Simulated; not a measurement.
# What a change of settings does to a run on SnS$_{2}$

The structure comes from a relaxation in the same program, started in the CdI2 type, and has space group P-3m1. Whether it is a known phase or the ground state wasn't checked.

First run: DFT, PBE, all-electron LAPW, scalar-relativistic.

Command: `dft run input.yaml --threads 1 --pin off --max-ram 3072MiB --backend cpu --events-out ev --progress --plain --runs-dir out` The run took 84 s on 1 thread of Arm Neoverse V1, on a shared host, peak memory 0.66 GiB.

```yaml
crystal:
  lattice:
    - [3.7023731265, 0.0, 0.0]
    - [-1.8511865633, 3.2063491819, 0.0]
    - [0.0, 0.0, 6.9252143729]
  atoms:
    - { symbol: Sn, position: [0.0, 0.0, 0.0] }
    - { symbol: S, position: [0.3333333333, 0.6666666667, 0.213475212] }
    - { symbol: S, position: [0.6666666667, 0.3333333333, 0.786524788] }
kpoints:
  mp_grid: { grid: [12, 12, 7] }
  band_path:
    path:
      - [0.0, 0.0, 0.0]
      - [0.5, 0.0, 0.0]
      - [0.3333333333, 0.3333333333, 0.0]
      - [0.0, 0.0, 0.0]
      - [0.0, 0.0, 0.5]
      - [0.5, 0.0, 0.5]
      - [0.3333333333, 0.3333333333, 0.5]
      - [0.0, 0.0, 0.5]
      - [0.5, 0.0, 0.5]
    npoints: 14
scf:
  occupations: { method: fermi_dirac, width: 0.05 }
hamiltonian:
  xc: pbe
  pseudopotentials: { kind: all_electron, lapw: { basis_error: 0.001 } }
output:
  forces: true
  stress: true
  eigenvalues: true
  fatbands: true
  populations: true
  dos: { projected: true, de: 0.2, e_range: [-14, 8] }
```

Result: converged; pressure 0.00 GPa; largest force 0.003 eV/Å; gap on the k mesh 1.54 eV (the mesh can miss the band edges); 8 SCF iterations.

No spin–orbit coupling, which matters for the heavy atoms here.

The input is then changed:

```diff
@@ -8,6 +8,7 @@
     - { symbol: S, position: [0.3333333333, 0.6666666667, 0.213475212] }
     - { symbol: S, position: [0.6666666667, 0.3333333333, 0.786524788] }
+  symmetry: { detect: false }
 kpoints:
-  mp_grid: { grid: [12, 12, 7] }
+  mp_grid: { grid: [4, 4, 2] }
   band_path:
     path:
@@ -23,5 +24,5 @@
     npoints: 14
 scf:
-  occupations: { method: fermi_dirac, width: 0.05 }
+  occupations: { method: fermi_dirac, width: 0.01 }
 hamiltonian:
   xc: pbe
@@ -31,6 +32,4 @@
   stress: true
   eigenvalues: true
-  fatbands: true
   populations: true
-  dos: { projected: true, de: 0.2, e_range: [-14, 8] }
```

Question: What does the second run give?

Answer: It converged; pressure 0.24 GPa; largest force 0.038 eV/Å; gap on the k mesh 1.58 eV; 8 SCF iterations.
